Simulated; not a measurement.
Level of theory: DFT PBE, scalar-relativistic, plane waves, PAW. Settings: cutoff 420 eV, Γ-centred meshes spaced at most about 0.3 Å⁻¹, and about 0.25 Å⁻¹ or finer for metals (2π included), Gaussian smearing. No spin polarisation.

Each guess is relaxed in cell and atoms at zero pressure, on a coarse mesh first where it starts far from rest and then on a converged one. The steps can't lower the symmetry of the start, but it can rise. Energies are static (0 K, no zero-point motion).

Two unrelaxed guesses for Ta₂Ru₃:

A.

Space group I4/mmm (No. 139). a = 2.751 Å, b = 2.751 Å, c = 19.454 Å, α = 90.00°, β = 90.00°, γ = 90.00°
```csv
atom,site,symmetry,x,y,z
Ta,4e,4mm,0.5000,0.5000,0.3000
Ru,4e,4mm,0.5000,0.5000,0.1000
Ru,2a,4/mmm,0.0000,0.0000,0.0000
```

B.

Space group P-3m1 (No. 164). a = 2.765 Å, b = 2.765 Å, c = 22.242 Å, α = 90.00°, β = 90.00°, γ = 120.00°
```
atom  site  symmetry       x       y       z
  Ta    2d       3m. 0.3333  0.6667  0.3500
  Ta    2d       3m. 0.3333  0.6667  0.5500
  Ru    2d       3m. 0.3333  0.6667  0.9500
  Ru    2d       3m. 0.3333  0.6667  0.1500
  Ru    2d       3m. 0.3333  0.6667  0.7500
```

Task: Which guess leads to the lower structure, and by how much?

Result: A ends lower, by 68 meV/atom. A: I4/mmm at 14.7 Å³/atom → I4/mmm at 15.7 Å³/atom; B: P-3m1 at 14.7 Å³/atom → P-3m1 at 15.7 Å³/atom. Counting all near atoms (those within 1.25 times the shortest distance at each site; a plus sign parts nearer from farther groups; a slash parts the counts of unlike sites), the end of A has Ta 12, Ru 12 and the end of B has Ta 12/6+6, Ru 12. End of A. Conventional cell: a = 2.786 Å, c = 20.197 Å. Ta has 4 Ta at 2.79 Å, 4 Ru at 2.87 Å and 4 Ta at 3.07 Å; Ru on a site of symmetry 4mm has 8 Ru at 2.66–2.79 Å and 4 Ta at 2.87 Å; around Ru on a site of symmetry 4/mmm lie 12 Ru at 2.66–2.79 Å. End of B. Conventional cell: a = 2.798 Å, c = 23.115 Å. Ta on its first site has 6 Ta at 2.80 Å, 3 Ru at 2.85 Å and 3 Ta at 3.09 Å; Ta on its second site has 6 Ta at 2.80 Å and 6 Ta at 3.09 Å; Ru on its first site is surrounded by 12 Ru at 2.65–2.80 Å; 2 more sites not described.

Ends held by symmetry can be saddle points. Neither end is the lowest form computed: that has Ta and Ru ordered on hcp sites, space group P-6m2 (No. 187) and lies 17 meV/atom below the better end. Even the lowest of the cells shown lies +0.06 eV/atom against the elements. Spin–orbit coupling, which can matter for Ta, is left out. Some types were kept out of the candidates beforehand, so the set may lack a known form.
